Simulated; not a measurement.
# ThS (rocksalt): equation of state and elastic constants

An exercise on one series of results from a longer session: the logs are not shown, and one member is left open.

Program: an electronic-structure code. Level of theory: DFT PBE, scalar-relativistic, plane waves, PAW. These are calculated values, not measurements.

### The system as given

Symmetry: Fm-3m, No. 225, cubic system. The conventional cell has a = 5.715 Å, b = 5.715 Å, c = 5.715 Å, α = 90.00°, β = 90.00°, γ = 90.00°. Around Th (site symmetry m-3m) lie 6 S at 2.86 Å. S (site symmetry m-3m) is surrounded by 6 Th at 2.86 Å.

Structure file:

```
Th S
1.0
     0.00000    2.85737    2.85737
     2.85737    0.00000    2.85737
     2.85737    2.85737    0.00000
Th S
1 1
Direct
  0.50000 0.50000 0.50000
  0.00000 0.00000 0.00000
```

An earlier run at PBE left this cell at 23.329 Å³/atom and 0.01 GPa (10×10×10 mesh).

Volume factors to run: 0.980, 1.020, 0.960, 1.040, 1.070, 1.100, 0.945.

Set-up of the first run:

input.yaml reads:

```yaml
crystal:
  lattice:
    - [0.0, 2.8381909577, 2.8381909577]
    - [2.8381909577, 0.0, 2.8381909577]
    - [2.8381909577, 2.8381909577, 0.0]
  atoms:
    - { symbol: Th, position: [0.5, 0.5, 0.5] }
    - { symbol: S, position: [0.0, 0.0, 0.0] }
basis:
  ecutwfc: 420
  ecutrho_ratio: 4
kpoints:
  mp_grid: { grid: [10, 10, 10] }
hamiltonian:
  xc: pbe
scf:
  occupations: { method: gaussian, width: 0.05 }
output:
  forces: true
  stress: true
  eigenvalues: true
```

Among the steps run: At 0.980 of the relaxed volume; At 1.020 of the relaxed volume; At 0.960 of the relaxed volume; Scaling the volume by 1.040; Volume × 1.070; Volume × 1.100; Volume × 0.945.

One of the session's tables, all rows but one given; the rest of the session is left out.

It belongs to the step «The fit». 

```
volume (Å³/atom)  energy (meV/atom)  pressure (GPa)
          22.046              29.18            7.67
          22.396              15.01            5.35
          22.863                  ?               ?
          23.329               0.00            0.01
          23.796               3.33           -2.24
          24.262              12.88           -4.25
          24.962              37.43           -6.88
          25.662              72.52           -9.07
```

Estimate the missing values for volume (Å³/atom) = 22.863.

Worked estimate for «energy (meV/atom)». A straight line through the neighbours (22.396, 15.01) and (23.329, 0.00) gives 15.01 + (0.00 − 15.01) × (22.863 − 22.396) / (23.329 − 22.396) = 7.50; a parabola fitted to 4 rows on both sides gives 3.71.

As computed: energy (meV/atom): 3.62; pressure (GPa): 2.53. In «energy (meV/atom)» the line misses by +3.88 and the parabola by +0.09.

Wall times with 2 atoms in the input, where recorded: PBE single point (8 runs), 1.8 to 14 s each; PBE elastic-constant run, 21 s. They ran on 2 threads (processor not recorded). This isn't a like-for-like benchmark. The program was a development build.
